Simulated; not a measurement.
# GaN: the band gap up the ladder of functionals

The gap of GaN (database structure) is computed at one geometry with PBE, r2SCAN, HSE06, PBE+SOC, PBE0, LDA, G0W0, DDH-PBE0, HSE06+SOC, LC-ωPBE, r2SCANh.

The runs shown are made with an electronic-structure code. PAW datasets, plane waves. Calculated at 0 K for a non-magnetic cell.

## 1. Starting point

The cell was relaxed beforehand with r2SCAN.

Space group F-43m (No. 216), cubic; conventional cell a = 4.498 Å, 11.37 Å³ an atom. Around Ga lie 4 N at 1.95 Å; around N lie 4 Ga at 1.95 Å.

Structure file:

```cif
data_structure
_symmetry_space_group_name_H-M 'P 1'
_symmetry_Int_Tables_number 1
_cell_length_a 3.1805
_cell_length_b 3.1805
_cell_length_c 3.1805
_cell_angle_alpha 60.000
_cell_angle_beta 60.000
_cell_angle_gamma 60.000
_cell_volume 22.75
loop_
_atom_site_label
_atom_site_type_symbol
_atom_site_fract_x
_atom_site_fract_y
_atom_site_fract_z
_atom_site_occupancy
Ga1 Ga 0.00000 0.00000 0.00000 1
N1 N 0.75000 0.75000 0.75000 1
```

## 2. PBE band path

Input file input.yaml:

```yaml
crystal:
  lattice:
    - [0.0, 2.2489526313, 2.2489526313]
    - [2.2489526313, 0.0, 2.2489526313]
    - [2.2489526313, 2.2489526313, 0.0]
  atoms:
    - { symbol: Ga, position: [0.0, 0.0, 0.0] }
    - { symbol: "N", position: [0.75, 0.75, 0.75] }
kpoints:
  mp_grid: { grid: [10, 10, 10] }
  band_path:
    path:
      - [[0.0, 0.0, 0.0], [-0.5, -0.5, -5.81106207037e-34], [-0.375, -0.375, 0.25]]
      - [[-0.375, -3.211643690662e-17, 0.375], [0.0, 0.0, 0.0], [-8.164815678841e-18, -8.164815678841e-18, 0.5], [-0.5, -0.25, 0.25], [-0.5, -0.5, -5.81106207037e-34]]
    npoints: 10
hamiltonian:
  xc: pbe
scf:
  occupations: { method: fermi_dirac, width: 0.02 }
  n_extra_bands: 4
output:
  forces: true
  stress: true
  eigenvalues: true
```

Run with:

```bash
$ dft run input.yaml --threads 1 --pin off --max-ram 2304MiB --backend cpu --events-out ev --progress --plain --runs-dir out
```

Further steps of the session: r2SCAN at the same geometry; Single point with HSE06; PBE+SOC at the same geometry; PBE0; LDA at the same geometry; G0W0 on PBE; Quasiparticle levels, G0W0@PBE; Single point with DDH-PBE0; Single point with HSE06+SOC; Single point with LC-ωPBE; r2SCANh.

What does the calculation give? Wanted: for each run, gap; kind; from PBE.

As calculated:

```
                     level  gap (eV)                  kind  from PBE (eV)
                       PBE      1.76             direct, Γ              0
                    r2SCAN      2.17             direct, Γ          +0.41
                     HSE06      3.01             direct, Γ          +1.25
                   PBE+SOC      1.75             direct, Γ          -0.01
                      PBE0      3.70             direct, Γ          +1.94
                       LDA      1.77             direct, Γ          +0.01
 G0W0@PBE (67 empty bands)      2.84   PBE path plus shift          +1.08
G0W0@PBE (168 empty bands)      2.84   PBE path plus shift          +1.08
                  DDH-PBE0      3.05             direct, Γ          +1.29
                 HSE06+SOC      3.00             direct, Γ          +1.24
                   LC-ωPBE      8.30  direct, Γ, mesh only          +6.54
                   r2SCANh      2.88             direct, Γ          +1.12
```

Meshes: PBE 10×10×10, r2SCAN 10×10×10, HSE06 6×6×6, PBE+SOC 10×10×10, PBE0 6×6×6, LDA 10×10×10, DDH-PBE0 6×6×6, HSE06+SOC 6×6×6, LC-ωPBE 6×6×6, r2SCANh 6×6×6. Gaps marked «mesh only» don't see the path that PBE's does.

In words: The gap runs from 1.75 eV (PBE+SOC) to 8.30 eV (LC-ωPBE). Against G0W0@PBE, PBE is short by 1.08 eV, at 62 % of it, and r2SCAN 76 %. PBE0 lies 0.69 eV above HSE06, which differs from it by screening the long-range exchange. Spin-orbit coupling changes the PBE gap by -0.01 eV, which is little. The G0W0 figures hold for the stated bands, cutoff and mesh and aren't extrapolated. A measured gap is 3.299 eV (direct; 0 K; a printed reference work, textbook). The misses are: PBE -1.54, r2SCAN -1.13, HSE06 -0.29, PBE+SOC -1.55, PBE0 +0.40, LDA -1.53, G0W0@PBE (67 empty bands) -0.46, G0W0@PBE (168 empty bands) -0.46, DDH-PBE0 -0.25, HSE06+SOC -0.30, LC-ωPBE +5.00, r2SCANh -0.42 eV; DDH-PBE0 comes nearest. The calculation is for fixed nuclei; the measurement holds lattice motion too.

**Sources of the measured values.**

From a printed reference work, textbook, for a bulk crystal of GaN at 0 K: band gap 3.299 eV (direct).

Cost: 12 timed runs behind this (inputs of 2 atoms) took 1.2 s to 2.2 min of wall time each (median 27 s), on one thread of Intel Xeon Platinum 8559C (Emerald Rapids). Of these: LDA single point, 1.2 s; PBE band structure, 1.9 s; r2SCAN single point, 3.1 s; PBE0 single point, 34 s; r2SCANh single point, 36 s; HSE06 single point, 37 s. This isn't a like-for-like benchmark. The hosts were shared, so the times are rough. The program was a development build.
